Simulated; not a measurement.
The calculation used an electronic-structure code, DFT PBE, scalar-relativistic, plane waves, PAW. All cells share a 420 eV cutoff and Γ-centred k meshes spaced about 0.3 Å⁻¹ or finer (0.25 for metals, 2π included). No spin polarisation in the final relaxations.

All energies are static (0 K, no zero-point motion). All come from trial cells, and lower structures may exist.

**Question.** Order these relaxed structures of Hf2Pd2Se2Br2O3 by energy, lowest first, with the energy over the lowest of them.
A.

```cif
data_structure
_symmetry_space_group_name_H-M 'Cm'
_symmetry_Int_Tables_number 8
_cell_length_a 15.3544
_cell_length_b 3.4194
_cell_length_c 13.2076
_cell_angle_alpha 90.000
_cell_angle_beta 107.626
_cell_angle_gamma 90.000
_cell_volume 660.89
loop_
_atom_site_label
_atom_site_type_symbol
_atom_site_symmetry_multiplicity
_atom_site_Wyckoff_symbol
_atom_site_fract_x
_atom_site_fract_y
_atom_site_fract_z
_atom_site_occupancy
Hf1 Hf 2 a 0.05486 0.00000 0.93856 1
Hf2 Hf 2 a 0.39372 0.00000 0.71691 1
Pd1 Pd 2 a 0.32079 0.50000 0.49036 1
Pd2 Pd 2 a 0.17714 0.50000 0.25693 1
Se1 Se 2 a 0.07768 0.00000 0.15434 1
Se2 Se 2 a 0.21009 0.00000 0.41200 1
Br1 Br 2 a 0.41355 0.00000 0.95480 1
Br2 Br 2 a 0.25396 0.50000 0.71349 1
O1 O 2 a 0.40299 0.00000 0.57873 1
O2 O 2 a 0.11446 0.50000 0.92698 1
O3 O 2 a 0.46907 0.50000 0.77831 1
```

B.

```cif
data_structure
_symmetry_space_group_name_H-M 'Cm'
_symmetry_Int_Tables_number 8
_cell_length_a 7.5141
_cell_length_b 7.9517
_cell_length_c 8.6303
_cell_angle_alpha 90.000
_cell_angle_beta 94.729
_cell_angle_gamma 90.000
_cell_volume 513.90
loop_
_atom_site_label
_atom_site_type_symbol
_atom_site_symmetry_multiplicity
_atom_site_Wyckoff_symbol
_atom_site_fract_x
_atom_site_fract_y
_atom_site_fract_z
_atom_site_occupancy
Hf1 Hf 4 b 0.60444 0.76296 0.68523 1
Pd1 Pd 2 a 0.15564 0.00000 0.17251 1
Pd2 Pd 2 a 0.81759 0.00000 0.28132 1
Se1 Se 2 a 0.10703 0.00000 0.88050 1
Se2 Se 2 a 0.09017 0.00000 0.44531 1
Br1 Br 4 b 0.40784 0.78366 0.18839 1
O1 O 2 a 0.61026 0.00000 0.74962 1
O2 O 4 b 0.34737 0.24900 0.61175 1
```

C.

```cif
data_structure
_symmetry_space_group_name_H-M 'P1'
_symmetry_Int_Tables_number 1
_cell_length_a 5.7607
_cell_length_b 5.8705
_cell_length_c 6.8723
_cell_angle_alpha 96.271
_cell_angle_beta 102.509
_cell_angle_gamma 95.106
_cell_volume 224.01
loop_
_atom_site_label
_atom_site_type_symbol
_atom_site_symmetry_multiplicity
_atom_site_Wyckoff_symbol
_atom_site_fract_x
_atom_site_fract_y
_atom_site_fract_z
_atom_site_occupancy
Hf1 Hf 1 a 0.74540 0.39602 0.34989 1
Hf2 Hf 1 a 0.28763 0.45322 0.59401 1
Pd1 Pd 1 a 0.90854 0.13294 0.84849 1
Pd2 Pd 1 a 0.25249 0.90323 0.35874 1
Se1 Se 1 a 0.63469 0.40355 0.93716 1
Se2 Se 1 a 0.62597 0.78174 0.53023 1
Br1 Br 1 a 0.85273 0.99089 0.15355 1
Br2 Br 1 a 0.22526 0.82084 0.86223 1
O1 O 1 a 0.96040 0.28925 0.59026 1
O2 O 1 a 0.43233 0.24524 0.40864 1
O3 O 1 a 0.07457 0.58308 0.36682 1
```

**Answer.** A (0 meV/atom), C (146 meV/atom), B (209 meV/atom). Forms: A Cm; C P1; B Cm. Counting Br, O or Se atoms around Hf and Pd (for each partner element, those within 1.25 times its shortest distance or 1.15 times the sum of covalent radii, where it is the nearest in units of that sum or under 1.3; a plus sign parts groups by distance over the sum of covalent radii; a slash parts the counts of unlike sites): A has Hf 6, Pd 2+2/4; C has Hf 6, Pd 4/5; B has Hf 5, Pd 3/4+2.

No dispersion correction is applied, so the spacing and binding between layers, chains or molecules are poorly described (Cm at 30.0 Å³/atom), and this can change margins and order among such cells. These runs have no spin–orbit coupling, which can matter for Hf. Cells relaxed within their symmetry can be saddle points. Some candidate types were left out of the draw beforehand, so a known form may be missing.

Wall time of the runs with 11 atoms in the input, where recorded: PBE single point (3 runs), 3 to 6.7 s each; PBE cell relaxation (3 runs), 22 to 52 s each. They ran on 5 threads of AMD EPYC 9R45 (Zen 5). Launch command: `dft run input.yaml --threads 5 --pin off --max-ram 17920MiB --backend cpu --events-out ev --progress --plain --runs-dir out`. The times give a sense of scale, and aren't a controlled comparison. The hosts were shared, and the program was a development build.
